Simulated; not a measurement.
# What a trial cell of SiBr4 relaxes into

Level of theory: DFT PBE, scalar-relativistic, plane waves, PAW. Cutoff 420 eV, Gaussian smearing, Γ-centred meshes. Cell and atoms relax first on a coarse mesh, the cell is then made exact in the group found at 0.06 to 0.08 Å, and last on a converged mesh; the steps can't lower the symmetry of their start. No spin polarisation.

A trial structure of SiBr4 was built thus: species swapped into a database cell of ZrCl4 (P2/c, No. 13), with Si on the Zr sites and Br on the Cl sites. The dimensions are guesses.

```
Si Br
1.0
     6.67629    0.00000    0.00000
     0.00000    7.77413    0.00000
    -2.17019    0.00000    6.19708
Si Br
2 8
Direct
  0.00000 0.16410 0.25000
  0.00000 0.83590 0.75000
  0.22630 0.10760 0.99780
  0.77370 0.10760 0.50220
  0.77370 0.89240 0.00220
  0.22630 0.89240 0.49780
  0.74480 0.36290 0.02050
  0.25520 0.36290 0.47950
  0.25520 0.63710 0.97950
  0.74480 0.63710 0.52050
```

Energies over the elements count from the elements' standard structures at the same level, with no fitted energy shifts. The references include crystalline Br.

Question: Describe the relaxed structure.

Answer: The symmetry stays P2/c (No. 13). The volume per atom grows by 72.5 %, from 32.2 to 55.5 Å³. The shortest distance goes from 2.42 Å (Si–Br) to 2.21 Å (Si–Br). Conventional cell: a = 6.659 Å, b = 11.828 Å, c = 7.524 Å, β = 110.6°. Around Si lie 4 Br at 2.21 Å; around Br on its first site lies 1 Si at 2.21 Å; around Br on its second site lies 1 Si at 2.21 Å.

```
Si Br
1.0
     6.65927    0.00000    0.00000
     0.00000   11.82819    0.00000
    -2.64362    0.00000    7.04440
Si Br
2 8
Direct
  0.00000 0.27543 0.25000
  0.00000 0.72457 0.75000
  0.13957 0.16763 0.08284
  0.86043 0.16763 0.41716
  0.86043 0.83237 0.91716
  0.13957 0.83237 0.58284
  0.74593 0.38316 0.05473
  0.25407 0.38316 0.44527
  0.25407 0.61684 0.94527
  0.74593 0.61684 0.55473
```

Question: Give its energy and gap.

Answer:

- Energy over the elements: −0.832 eV/atom
- Gap on the 4×2×4 mesh of the 10-atom cell: 4.02 eV

A negative formation energy is needed for stability but isn't enough: competing phases decide.

The last run used Gaussian smearing of 0.02 eV. No dispersion correction is applied, so the spacing and binding between layers, chains or molecules are poorly described. Kohn–Sham gaps at this level usually fall short of measured ones. The reference form of Br is held partly by dispersion forces, which this level lacks. A later test with randomly moved atoms came back to the same energy, though modes that don't fit the test's cell weren't probed.

Run times: 3 of the runs behind this (PBE cell relaxation; inputs of 10 atoms) needed 97 s to 25 min of wall time each, on one thread of Intel Xeon at 2.7 GHz. Launch command: `dft run input.yaml --threads 1 --pin off --max-ram 2560MiB --backend cpu --events-out ev --progress --plain --runs-dir out`. The hosts were shared with other jobs. The program was a development build.
